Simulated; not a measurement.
## Relaxing magnesium (beta-Sn type)

All numbers below come from DFT, BLYP, plane waves (420 eV) with PAW, scalar-relativistic. (PAW data from PBE, frozen cores regenerated.)

k-point mesh 12×12×8, Fermi-Dirac smearing 0.1 eV, no spin polarisation. Cell and atoms relax.

Starting structure:

```yaml
crystal:
  lattice:
    - [-2.8165349947, 2.8165349947, 1.5378281071]
    - [2.8165349947, -2.8165349947, 1.5378281071]
    - [2.8165349947, 2.8165349947, -1.5378281071]
  atoms:
    - { symbol: Mg, position: [0.0, 0.0, 0.0] }
    - { symbol: Mg, position: [0.75, 0.25, 0.5] }
hamiltonian:
  xc: blyp
  pseudopotentials:
    kind: paw
    paw:
      Mg: "pseudopotentials/Mg.paw"
basis:
  ecutwfc: 420
  fft_grid_basis: typed
kpoints:
  mp_grid: { grid: [12, 12, 8], shift: [0, 0, 0] }
magnetization:
  spin_polarized: false
scf:
  occupations: { method: fermi_dirac, width: 0.1 }
relax:
  max_steps: 60
  f_tol: 0.01
  cell: {}
output:
  write_density: true
  write_potential: true
  elf: true
  volumetric_format: npy
```

Q: The pressure at the start is 2.8 GPa. By how much does the volume change?

A: From 24.40 to 23.47 Å³ per atom, -3.8 %. The final cell has a = 3.228 Å, c = 5.199 Å (c/a = 1.611).

The cell has left the beta-Sn structure type; it ends in C2/c.

Q: How much energy does the relaxation gain?

A: 236.6 meV per atom.

The k-point mesh keeps fewer symmetry operations than the starting structure has, so the cell can leave it.

The BLYP relaxation behind this (2 atoms in its input) took 44 s of wall time on 2 threads of AMD EPYC 9R45 (Zen 5). The host was shared, and the program was a development build.
